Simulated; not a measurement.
## Structure search for Ba₂In₂SbH₃

Theory: DFT PBE, scalar-relativistic, plane waves, PAW. All cells share a 420 eV cutoff and Γ-centred k meshes spaced at most about 0.3 Å⁻¹ (about 0.25 or finer for metals, 2π included). No spin polarisation.

Formation energies are uncorrected and refer to the elements' standard structures at the same level (H₂ as a molecule).

Temperature and zero-point effects are left out. The comparison covers the computed candidates alone. The k mesh leaves some 4 meV/atom of noise in the energy of each metallic cell. Spin–orbit coupling, which can matter for Sb, is left out. Kohn–Sham gaps at this level usually fall short of measured ones. The missing spin–orbit coupling can work the other way here. With hydrogen, zero-point motion can shift formation energies by some tens of meV/atom.

Invented guesses were relaxed alike, and ends that match in structure were merged. ΔE counts from the first row. Coordination counts H or Sb atoms around Ba and In (for each partner element, those within 1.25 times its shortest distance or 1.15 times the sum of covalent radii, where it is the nearest in units of that sum or under 1.3; a plus sign parts groups by distance over the sum of covalent radii; a slash parts the counts of unlike sites).

```csv
#,reached from,type and space group,atoms,Å³/atom,coordination,ΔE (meV/atom),gap on mesh (eV)
1,random cell,R-3m (No. 166),8,25.6,"Ba 8, In 3",0,0.00
2,random cell,P-3m1 (No. 164),8,27.1,"Ba 3+3, In 3",92,0.00
3,Ti3NbAl2C2 type (P3m1),P3m1 (No. 156),8,25.9,"Ba 6/3+6, In 1/3",109,0.00
4,random cell,P3m1 (No. 156),8,26.3,"Ba 4/3+4, In 3",121,0.00
5,random cell,P3m1 (No. 156),8,29.8,"Ba 5/6, In 3",126,0.23
6,random cell,R-3m (No. 166),8,32.1,"Ba 3, In 3",133,1.00
```

The lowest: Space group R-3m (No. 166), trigonal, a = 4.549 Å, c = 34.348 Å. Ba is surrounded by 4 H at 2.64–2.68 Å, 3 H at 3.01 Å, 3 In at 3.78 Å, 3 Ba at 3.94 Å and 1 Sb at 4.26 Å; around In lie 3 Sb at 3.04 Å and 3 Ba at 3.78 Å; Sb is surrounded by 6 In at 3.04 Å; around H on a site of symmetry 3m lie 4 Ba at 2.64–2.68 Å and 3 H at 2.89 Å; around H on a site of symmetry -3m lie 6 H at 2.89 Å and 6 Ba at 3.01 Å. Its energy over the elements is −0.38 eV/atom. A negative formation energy is needed for stability but isn't enough: competing phases decide. An observed structure of this formula, if there is one, may be missing.

```
CELL_PARAMETERS angstrom
2.27453 1.31320 11.44938
-2.27453 1.31320 11.44938
0.00000 -2.62640 11.44938
ATOMIC_POSITIONS crystal
Ba 0.87607 0.87607 0.87607
Ba 0.12393 0.12393 0.12393
In 0.62205 0.62205 0.62205
In 0.37795 0.37795 0.37795
Sb 0.00000 0.00000 0.00000
H 0.79809 0.79809 0.79809
H 0.20191 0.20191 0.20191
H 0.50000 0.50000 0.50000
```

The second: Space group P-3m1 (No. 164), trigonal, a = 5.784 Å, c = 7.489 Å. Around Ba lie 3 H at 2.96 Å, 5 In at 3.54–3.78 Å and 3 Sb at 3.59 Å; In has 3 H at 2.10 Å and 5 Ba at 3.54–3.78 Å; around Sb lie 6 Ba at 3.59 Å; H has 2 In at 2.10 Å, 4 H at 2.89 Å and 2 Ba at 2.96 Å. Counting H or Sb atoms around Ba and In, the first has Ba 8, In 3 and the second has Ba 3+3, In 3. Cells relaxed within their symmetry can be saddle points.

```yaml
crystal:
  lattice:
    - [5.78412, 0.00000, 0.00000]
    - [-2.89206, 5.00920, 0.00000]
    - [0.00000, 0.00000, 7.48909]
  atoms:
    - { symbol: Ba, position: [0.33333, 0.66667, 0.67425] }
    - { symbol: Ba, position: [0.66667, 0.33333, 0.32575] }
    - { symbol: In, position: [0.33333, 0.66667, 0.16955] }
    - { symbol: In, position: [0.66667, 0.33333, 0.83045] }
    - { symbol: Sb, position: [0.00000, 0.00000, 0.50000] }
    - { symbol: H, position: [0.50000, 0.00000, 0.00000] }
    - { symbol: H, position: [0.00000, 0.50000, 0.00000] }
    - { symbol: H, position: [0.50000, 0.50000, 0.00000] }
```

Some structure types and database cells were kept out of the candidates from the start, so a known form may be missing.
